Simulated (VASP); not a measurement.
# MgS: A machine-learned force field beside DFT: cell, elastic constants, vibrations

MgS, Fm-3m (no. 225), 8 atoms in the cell. PBEsol, machine-learned force field beside DFT: cell, elastic constants, modes; PAW potentials S, Mg (PBE set).

Atoms in the training cell: 64; Temperature the field is meant for (K): 780.

## Input

INCAR.step1:
```
  PREC = Accurate
  ENCUT = 340
  EDIFF = 1E-7
  ISMEAR = 0
  SIGMA = 0.05
  ALGO = Normal
  LREAL = False
  LASPH = True
  NELM = 80
  NELMIN = 4
  LWAVE = False
  LCHARG = False
  GGA = PS
  KPAR = 8
  IBRION = 2
  ISIF = 3
  NSW = 80
  EDIFFG = -0.002
```

INCAR.step2, as INCAR.step1 but for:
```
- EDIFF = 1E-7
- IBRION = 2
- NSW = 80
- EDIFFG = -0.002
+ EDIFF = 1E-8
+ IBRION = 6
+ NFREE = 2
+ POTIM = 0.015
+ NSW = 1
```

INCAR.step3:
```
  ML_LMLFF = True
  ML_MODE = run
  LWAVE = False
  LCHARG = False
  IBRION = 2
  ISIF = 3
  NSW = 300
  EDIFFG = -0.002
```

INCAR.step4:
```
  ML_LMLFF = True
  ML_MODE = run
  LWAVE = False
  LCHARG = False
  IBRION = 6
  ISIF = 3
  NFREE = 2
  POTIM = 0.015
  NSW = 1
```

KPOINTS.step1:
```
k-points
0
Gamma
  5 5 5
```

KPOINTS.step3:
```
k-points
0
Gamma
  1 1 1
```

POSCAR.step1:
```
MgS
1.0
    5.2033000000      0.0000000000      0.0000000000
    0.0000000000      5.2033000000      0.0000000000
    0.0000000000      0.0000000000      5.2033000000
S Mg
4 4
Direct
    0.5000000000      0.0000000000      0.0000000000
    0.5000000000      0.5000000000      0.5000000000
    0.0000000000      0.0000000000      0.5000000000
    0.0000000000      0.5000000000      0.0000000000
    0.0000000000      0.0000000000      0.0000000000
    0.0000000000      0.5000000000      0.5000000000
    0.5000000000      0.0000000000      0.5000000000
    0.5000000000      0.5000000000      0.0000000000
```

Commands (each step's output is kept before the next begins):
```
cat potpaw_PBE.64/S/POTCAR potpaw_PBE.64/Mg/POTCAR > POTCAR
cp INCAR.step1 INCAR
cp KPOINTS.step1 KPOINTS
cp POSCAR.step1 POSCAR
mpirun -np 8 vasp_std > vasp.out
cp CONTCAR POSCAR
cp INCAR.step2 INCAR
mpirun -np 8 vasp_std > vasp.out
cp ../ML_FF.fit ML_FF
cp INCAR.step3 INCAR
cp KPOINTS.step3 KPOINTS
cp POSCAR.step1 POSCAR
mpirun -np 1 vasp_gam > vasp.out
cp CONTCAR POSCAR
cp INCAR.step4 INCAR
mpirun -np 1 vasp_gam > vasp.out
```

## Result

- Volume (Å³/atom), DFT: 17.355
- Volume (Å³/atom), force field: 17.353
- Bulk modulus (GPa), DFT: 80
- Bulk modulus (GPa), force field: 79
- Shear modulus (GPa), DFT: 56
- Shear modulus (GPa), force field: 55
- Volume error (%): -0.01
- Frequency error, modes paired by rank (cm⁻¹): 1.8

Elastic constants (GPa):

|  | DFT | Force field |
|---|---|---|
| C11 | 155.3 | 154.6 |
| C12 | 41.6 | 41.1 |
| C13 | 41.6 | 41.1 |
| C22 | 155.3 | 154.6 |
| C23 | 41.6 | 41.1 |
| C33 | 155.3 | 154.6 |
| C44 | 54.6 | 53.4 |
| C55 | 54.6 | 53.4 |
| C66 | 54.6 | 53.4 |

Modes of this cell (cm⁻¹):

| Mode | DFT | Force field |
|---|---|---|
| 1 | -0.1 | -0.0 |
| 2 | -0.1 | -0.0 |
| 3 | -0.1 | -0.0 |
| 4 | 123.8 | 120.3 |
| 5 | 123.8 | 120.3 |
| 6 | 123.8 | 120.3 |
| 7 | 123.8 | 120.3 |
| 8 | 123.8 | 120.3 |
| 9 | 123.8 | 120.3 |
| 10 | 181.4 | 180.8 |
| 11 | 181.4 | 180.8 |
| 12 | 181.4 | 180.8 |
| 13 | 244.3 | 244.0 |
| 14 | 244.3 | 244.0 |
| 15 | 244.3 | 244.0 |
| 16 | 270.9 | 270.4 |
| 17 | 270.9 | 270.4 |
| 18 | 270.9 | 270.4 |
| 19 | 270.9 | 270.4 |
| 20 | 270.9 | 270.4 |
| 21 | 270.9 | 270.4 |
| 22 | 306.4 | 305.6 |
| 23 | 306.4 | 305.6 |
| 24 | 306.4 | 305.6 |

ML_LOGFILE:
```
ML_LOGFILE 0.2.5

* MEMORY INFORMATION ********************

Estimated memory consumption for ML force field generation (MB):

Persistent allocations for force field  :     48.5
|
|-- CMAT for basis  :      8.3
|-- SINV for basis  :      8.3
|-- FMAT for basis  :      0.0
|-- DESC for basis  :      9.4
|-- DESC product matrix  :      4.1

Persistent allocations for ab initio data     :      0.1
|
|-- Ab initio data  :      0.0
|-- Ab initio data (new)  :      0.1

Temporary allocations for sparsification  :      0.0
|
|-- SVD matrices  :      0.0

Other temporary allocations  :      4.1
|
|-- Descriptors  :      0.0
|-- Regression  :      0.0
|-- Prediction  :      4.1

Total memory consumption  :     52.7

********************

* MACHINE LEARNING SETTINGS ********************

General settings
------------------------------------------------------------
Machine learning operation mode in strings (supertag)  :           run (I) ML_MODE
Machine learning operation mode  :             2     ML_ISTART
Machine learning force field type  :        kernel     ML_TYPE
Controls the verbosity of the output at each MD step when machine learning is used  :             0     ML_OUTPUT_MODE
[... 200 lines left out ...]

Program part                                         system clock (sec)       cpu time (sec)
---------------------------------------------------|--------------------|-------------------
Setup (file I/O, parameters,...)                   |              0.206 |              0.205
Descriptor and design matrix                       |              0.000 |              0.000
Sparsification of configurations                   |              0.028 |              0.028
Regression                                         |              0.000 |              0.000
Prediction                                         |              0.053 |              0.053
---------------------------------------------------|--------------------|-------------------
TOTAL                                              |              0.286 |              0.286

********************
```

ML_LOGFILE.step3:
```
ML_LOGFILE 0.2.5

* MEMORY INFORMATION ********************

Estimated memory consumption for ML force field generation (MB):

Persistent allocations for force field  :     48.5
|
|-- CMAT for basis  :      8.3
|-- SINV for basis  :      8.3
|-- FMAT for basis  :      0.0
|-- DESC for basis  :      9.4
|-- DESC product matrix  :      4.1

Persistent allocations for ab initio data     :      0.1
|
|-- Ab initio data  :      0.0
|-- Ab initio data (new)  :      0.1

Temporary allocations for sparsification  :      0.0
|
|-- SVD matrices  :      0.0

Other temporary allocations  :      4.0
|
|-- Descriptors  :      0.0
|-- Regression  :      0.0
|-- Prediction  :      4.0

Total memory consumption  :     52.6

********************

* MACHINE LEARNING SETTINGS ********************

General settings
------------------------------------------------------------
Machine learning operation mode in strings (supertag)  :           run (I) ML_MODE
Machine learning operation mode  :             2     ML_ISTART
Machine learning force field type  :        kernel     ML_TYPE
Controls the verbosity of the output at each MD step when machine learning is used  :             0     ML_OUTPUT_MODE
[... 190 lines left out ...]

Program part                                         system clock (sec)       cpu time (sec)
---------------------------------------------------|--------------------|-------------------
Setup (file I/O, parameters,...)                   |              0.189 |              0.189
Descriptor and design matrix                       |              0.000 |              0.000
Sparsification of configurations                   |              0.029 |              0.029
Regression                                         |              0.000 |              0.000
Prediction                                         |              0.009 |              0.009
---------------------------------------------------|--------------------|-------------------
TOTAL                                              |              0.227 |              0.227

********************
```

VASP 6.6.1 took 120 s on 8 cores (Intel Xeon Platinum 8488C (Sapphire Rapids)), a shared host.
